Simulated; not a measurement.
Suppose BaTiO₂ takes space group P6/mmm (No. 191), with Ba on 1a; Ti on 1b; O on 2d.

Method: DFT PBE, scalar-relativistic, plane waves, PAW. Cutoff 420 eV, Γ-centred mesh, Gaussian smearing, no spin polarisation.

Energies over the elements count from the elements' standard structures at the same level (O₂ as a molecule), with no fitted energy shifts.

Task: Which cell and coordinates does it relax to?

Result:

Space group P6/mmm (No. 191). a = 3.723 Å, b = 3.723 Å, c = 6.401 Å, α = 90.00°, β = 90.00°, γ = 120.00°
```json
{"atom": "Ba", "site": "1a", "symmetry": "6/mmm", "x": "0.0000", "y": "0.0000", "z": "0.0000"}
{"atom": "Ti", "site": "1b", "symmetry": "6/mmm", "x": "0.0000", "y": "0.0000", "z": "0.5000"}
{"atom": "O", "site": "2d", "symmetry": "-6m2", "x": "0.3333", "y": "0.6667", "z": "0.5000"}
```

Around Ba lie 2 Ti at 3.20 Å; around Ti lie 6 O at 2.15 Å and 2 Ba at 3.20 Å; O has 3 O at 2.15 Å and 3 Ti at 2.15 Å. Another local minimum with the same sites may exist.

Task: And its energy and gap?

Result: The formation energy is −0.97 eV/atom and the gap on the 12×12×8 mesh of the 4-atom cell is 0 eV (a metal).

The last run used Gaussian smearing of 0.10 eV. In such compounds of Ti a zero gap at this level may well be an artefact, since no Hubbard U is applied. Symmetry constrained the relaxation, so the result can be a saddle point. Another cell of BaTiO2 relaxed alike but with spin, in P4/mmm, lies 0.75 eV/atom lower, so this cell isn't the stable form at this level.

Wall-clock times with 4 atoms in the input, where recorded: PBE single point, 32 s; PBE cell relaxation (3 runs), 83 s to 12 min each. They ran on one thread of Intel Xeon at 2.5 GHz (Skylake/Cascade Lake). Launch command: `dft run input.yaml --threads 1 --pin off --max-ram 2560MiB --backend cpu --events-out ev --progress --plain --runs-dir out`. This isn't a like-for-like benchmark. The hosts were shared, and the program was a development build.
